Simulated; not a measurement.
**Ni vacancy in LuSi2Ni2**

All numbers are calculated (PBE, no spin polarisation, no spin-orbit coupling; PAW set soft_2, 420 eV, k-mesh 4×4×2 shifted by half a step), not measured.

The relaxed host crystal (no gap at this level of theory):

```
Lu Ni Si
1.0
    -1.95725    1.95725    4.75892
     1.95725   -1.95725    4.75892
     1.95725    1.95725   -4.75892
Lu Ni Si
1 2 2
Cartesian
  0.0000 0.0000 0.0000
  0.0000 1.9572 2.3795
  1.9572 0.0000 2.3795
  0.0000 0.0000 3.5725
  0.0000 0.0000 5.9453
```

Supercell of 20 atoms, rows of the matrix [[-1,-1,-2],[-1,1,0],[1,1,0]] times the cell vectors; Ni vacancy at (0.750, 0.250, 0.500) in fractions of the cell above. Atoms are relaxed at the host's cell, from a start shaken by 0.03 Å near the defect. The cell loses 1 of its 8 Ni, so this is a heavily defective crystal.

Problem. How does the lattice relax around the defect?

Solution. Distances from the empty Ni site (Å), by shell of the perfect crystal:

| shell | perfect crystal | relaxed, charge 0 |
| --- | --- | --- |
| 4 Si | 2.29 | 2.16 |

| charge | gap of the cell on the mesh (eV) |
| --- | --- |
| 0 | 0.00 |

Formation energy of the neutral defect: 1.72 eV, taking atoms from and to the elements' standard states (no corrections for gases), so it belongs to those chemical potentials alone.

Relaxed cell at charge 0:

```
LuSi2Ni2 V_Ni charge 0
1.0
    -3.9145   -3.9145    0.0000
     3.9145   -3.9145    0.0000
     0.0000    0.0000    9.5178
Lu Ni Si
4 7 8
Direct
  0.5028 0.5033 0.0046
  0.5028 0.9969 0.4966
  0.9963 0.9969 0.0046
  0.9963 0.5033 0.4965
  0.2496 0.7501 0.7506
  0.7495 0.7502 0.2506
  0.7496 0.2501 0.7506
  0.2495 0.7501 0.2506
  0.2496 0.2501 0.7506
  0.7495 0.2501 0.2506
  0.7496 0.7501 0.7506
  0.4860 0.4866 0.3675
  0.4983 0.0014 0.8785
  0.0131 0.0137 0.3674
  0.0008 0.4989 0.8785
  0.4983 0.4989 0.6227
  0.4860 0.0137 0.1337
  0.0008 0.0014 0.6227
  0.0131 0.4866 0.1337
```

Caveats: a metal with Cr, Mn, Fe, Co or Ni was run without spin, and may be magnetic; small supercell, so energies and levels can be off by tenths of an eV; one random start near the defect, so other minima are possible.

Wall-clock times, where recorded: PBE single point (20 atoms), 2.7 s; PBE cell relaxation (2 runs, 5 atoms), 12 to 13 s each; PBE relaxation (19 atoms), 99 s. They ran on 8 threads of Arm Neoverse V1. Launch command: `dft run input.yaml --threads 8 --pin off --max-ram 14336MiB --backend cpu --events-out ev --progress --plain --runs-dir out`. Each time covers all that its run computed. The machines were shared, and the program was a development build.
